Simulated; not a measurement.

Input and command of a plane-wave DFT calculation:

```yaml
crystal:
  lattice:
    - [1.584918333, -5.6189732608, 0.0]
    - [1.584918333, 5.6189732608, 0.0]
    - [0.0, 0.0, 4.9927420486]
  atoms:
    - { symbol: Mo, position: [0.4068353659, 0.5931646341, 0.9994553762] }
    - { symbol: Mo, position: [0.5931646341, 0.4068353659, 0.4994553762] }
    - { symbol: P, position: [0.0695328363, 0.9304671637, 0.1172947461] }
    - { symbol: P, position: [0.9304671637, 0.0695328363, 0.6172947461] }
    - { symbol: P, position: [0.2023859098, 0.7976140902, 0.8002498777] }
    - { symbol: P, position: [0.7976140902, 0.2023859098, 0.3002498777] }
basis:
  ecutwfc: 420
kpoints:
  mp_grid: { grid: [10, 10, 6] }
hamiltonian:
  xc: pbe
scf:
  occupations: { method: gaussian, width: 0.1 }
output:
  forces: true
  stress: true
  eigenvalues: true
  write_density: true
  write_potential: true
  elf: true
  volumetric_format: npy
relax:
  adjacent_minimum: "off"
  f_tol: 0.01
  max_steps: 80
  cell: { stress_tol: 0.05 }
```

```bash
dft run input.yaml --threads 1 --pin off --max-ram 2560MiB --backend cpu --events-out ev --progress --plain --runs-dir out
```

Processor: Intel(R) Xeon(R) Processor @ 2.70GHz, 1 thread, on a host shared with other jobs.

Problem. How long does it run, and how much memory does it take?

Solution. About 2 min, peak memory 0.57 GiB. It solves 30 bands at 124 k points (after reduction by symmetry) with about 1751 plane waves (on the last cell), in 26 SCF iterations over 4 ionic steps.
